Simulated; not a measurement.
Method: DFT PBE, scalar-relativistic, plane waves, PAW. All cells share a 420 eV cutoff and Γ-centred k meshes spaced at most about 0.3 Å⁻¹ (about 0.25 or finer for metals, 2π included). No spin polarisation.

Temperature and zero-point effects are left out.

Two forms of Al2Cl were relaxed alike.

A.

```xyz
3
Lattice="3.1165 0.0000 0.0000 -1.5582 2.6989 0.0000 0.0000 0.0000 6.5988" Properties=species:S:1:pos:R:3 pbc="T T T"
Al    1.5582    0.8996    2.1503
Al    0.0000    1.7993    4.4485
Cl    0.0000    0.0000    0.0000
```

B.

```xyz
6
Lattice="3.5193 0.0000 0.0000 0.0000 3.5193 0.0000 0.0000 0.0000 10.4958" Properties=species:S:1:pos:R:3 pbc="T T T"
Al    0.0000    1.7597    2.0615
Al    0.0000    1.7597    7.3094
Al    1.7597    0.0000    3.1864
Al    1.7597    0.0000    8.4343
Cl    0.0000    0.0000    0.0000
Cl    1.7597    1.7597    5.2479
```

Task: Which would you expect to be lower, and how large is the difference?

Result: B is lower, by 25 meV/atom. A has the anti-cadmium iodide type, space group P-3m1 (No. 164), 18.5 Å³/atom and no gap on its mesh; B has space group P4_2/nmc (No. 137), 21.7 Å³/atom and no gap. Counting Cl atoms around Al (those within 1.25 times the shortest such distance or 1.15 times the sum of covalent radii; the shortest distance is added where it is long for a bond), A has Al 3 from 2.8 Å and B has Al 2 from 2.7 Å. The lower one is the more open, so pressure narrows the difference. Both come from invented guesses. The lowest form computed isn't among them: it has space group P4/nmm (No. 129), 20.1 Å³/atom and lies 125 meV/atom below the best shown.

For metals, differences of a few meV/atom aren't resolved. In P-3m1 an odd number of electrons in the primitive cell allows no gap without spin; a larger cell or a magnetic state could open one. Cells relaxed within their symmetry can be saddle points. Some candidate types were left out of the draw beforehand, so a known form may be missing.
